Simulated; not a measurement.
This guess for Zn5CdTe6 is about to be relaxed.

```cif
data_structure
_symmetry_space_group_name_H-M 'P4/mmm'
_symmetry_Int_Tables_number 123
_cell_length_a 4.1566
_cell_length_b 4.1566
_cell_length_c 17.6351
_cell_angle_alpha 90.000
_cell_angle_beta 90.000
_cell_angle_gamma 90.000
_cell_volume 304.69
loop_
_atom_site_label
_atom_site_type_symbol
_atom_site_symmetry_multiplicity
_atom_site_Wyckoff_symbol
_atom_site_fract_x
_atom_site_fract_y
_atom_site_fract_z
_atom_site_occupancy
Zn1 Zn 2 g 0.00000 0.00000 0.66667 1
Zn2 Zn 2 h 0.50000 0.50000 0.83333 1
Zn3 Zn 1 a 0.00000 0.00000 0.00000 1
Cd1 Cd 1 d 0.50000 0.50000 0.50000 1
Te1 Te 2 g 0.00000 0.00000 0.83333 1
Te2 Te 1 c 0.50000 0.50000 0.00000 1
Te3 Te 2 h 0.50000 0.50000 0.33333 1
Te4 Te 1 b 0.00000 0.00000 0.50000 1
```

Method: DFT PBE, scalar-relativistic, plane waves, PAW. Cutoff 420 eV, Gaussian smearing, Γ-centred meshes. Cell and atoms relax first on a coarse mesh and then on a finer one. In between, the cell is made exact in the group found at 0.06 Å. In metals the finer mesh still leaves noise of several meV/atom or more. The steps can't lower the symmetry of their start. No spin polarisation.

A guess keeps its type if space group and coordination stay and the shape of the cell changes little (axis ratios within about 15 %, angles within 6°); the volume may change.

Problem. Does this structure survive the relaxation?

Solution. It keeps its type. The symmetry stays P4/mmm (No. 123). The volume per atom shrinks by 2.0 %, from 25.4 to 24.9 Å³. The shortest distance goes from 2.94 Å (Cd–Te and Zn–Te) to 2.81 Å (Zn–Te). The ratio c/a of the conventional cell changes by a factor of 1.00. Counting neighbours within 15 % of an atom's shortest distance, the start has Cd 6, Te 6, Zn 6 and the end Cd 6, Te 6, Zn 6.

Energies over the elements count from the elements' standard structures at the same level, with no fitted energy shifts.

Problem. At what energy does it end?

Solution. −0.18 eV/atom.

The last run used a 10×10×4 mesh (in the run's order of axes) for its 12-atom cell and Gaussian smearing of 0.10 eV. Spin–orbit coupling, which can matter for Te, is left out. The reference form of Te is held partly by dispersion forces, which this level lacks. Symmetry constrained the relaxation, so the result can be a saddle point. Another cell of Zn5CdTe6 relaxed alike, in P-4m2, lies 284 meV/atom lower, so this cell isn't the stable form at this level.

Wall times with 12 atoms in the input, where recorded: PBE single point, 12 s; PBE cell relaxation (3 runs), 65 s to 11 min each. They ran on one thread of Intel Xeon Platinum 8259CL (Skylake/Cascade Lake). Launch command: `dft run input.yaml --threads 1 --pin off --max-ram 2560MiB --backend cpu --events-out ev --progress --plain --runs-dir out`. This isn't a like-for-like benchmark. The hosts were shared, and the program was a development build.
